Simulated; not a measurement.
All numbers below come from an electronic-structure code, DFT PBE, scalar-relativistic, plane waves, PAW. Settings: cutoff 420 eV, Γ-centred meshes spaced at most about 0.3 Å⁻¹, and about 0.25 Å⁻¹ or finer for metals (2π included), Gaussian smearing. Spin is collinear in cells that carry moments; the others ran without spin or lost their moments.

Each guess is relaxed in cell and atoms at zero pressure, on a coarse mesh first where it starts far from rest and then on a converged one. The steps can't lower the symmetry of the start, but it can rise. Energies are static (0 K, no zero-point motion).

Two unrelaxed guesses for VMoS4:

A. (collinear spin from parallel moments)

```yaml
crystal:
  lattice:
    - [3.32627, 0.00000, 0.00000]
    - [-1.66313, 2.88063, 0.00000]
    - [0.00000, 0.00000, 13.18034]
  atoms:
    - { symbol: V, position: [0.66667, 0.33333, 0.50000] }
    - { symbol: Mo, position: [0.33333, 0.66667, 0.00000] }
    - { symbol: S, position: [0.33333, 0.66667, 0.61723] }
    - { symbol: S, position: [0.66667, 0.33333, 0.11723] }
    - { symbol: S, position: [0.33333, 0.66667, 0.38277] }
    - { symbol: S, position: [0.66667, 0.33333, 0.88277] }
```

B. (collinear spin from parallel moments)

```yaml
crystal:
  lattice:
    - [3.42514, 0.00000, 0.00000]
    - [-1.71257, 2.96626, 0.00000]
    - [0.00000, 0.00000, 12.43038]
  atoms:
    - { symbol: V, position: [0.00000, 0.00000, 0.00000] }
    - { symbol: Mo, position: [0.00000, 0.00000, 0.50000] }
    - { symbol: S, position: [0.66667, 0.33333, 0.38031] }
    - { symbol: S, position: [0.66667, 0.33333, 0.88031] }
    - { symbol: S, position: [0.33333, 0.66667, 0.11969] }
    - { symbol: S, position: [0.33333, 0.66667, 0.61969] }
```

Task: Which guess leads to the lower structure, and by how much?

Result: A ends lower, by 148 meV/atom. A: P-6m2 at 21.0 Å³/atom → P-6m2 at 20.4 Å³/atom; B: P-3m1 at 21.0 Å³/atom → P-3m1 at 19.9 Å³/atom. Counting S atoms around Mo and V (those within 1.25 times the shortest such distance or 1.15 times the sum of covalent radii), the end of A and the end of B both have V 6, Mo 6. End of A. Conventional cell: a = 3.183 Å, c = 13.970 Å. V is surrounded by 6 S at 2.36 Å; Mo has 6 S at 2.41 Å; S on its first site has 3 V at 2.36 Å; 1 more site not described. End of B. Conventional cell: a = 3.188 Å, c = 13.580 Å. V is surrounded by 6 S at 2.35 Å; Mo is surrounded by 6 S at 2.43 Å; S on its first site is surrounded by 3 Mo at 2.43 Å; 1 more site not described.

Ends held by symmetry can be saddle points. Weakly bound directions are ill-defined at this level, which has no dispersion term (P-6m2, P-3m1), and this can change margins and order among such cells. No Hubbard U is applied to the 3d shell of V. The magnetic state reached may not be the lowest. Some structure types and database cells were kept out of the candidates from the start, so a known form may be missing.
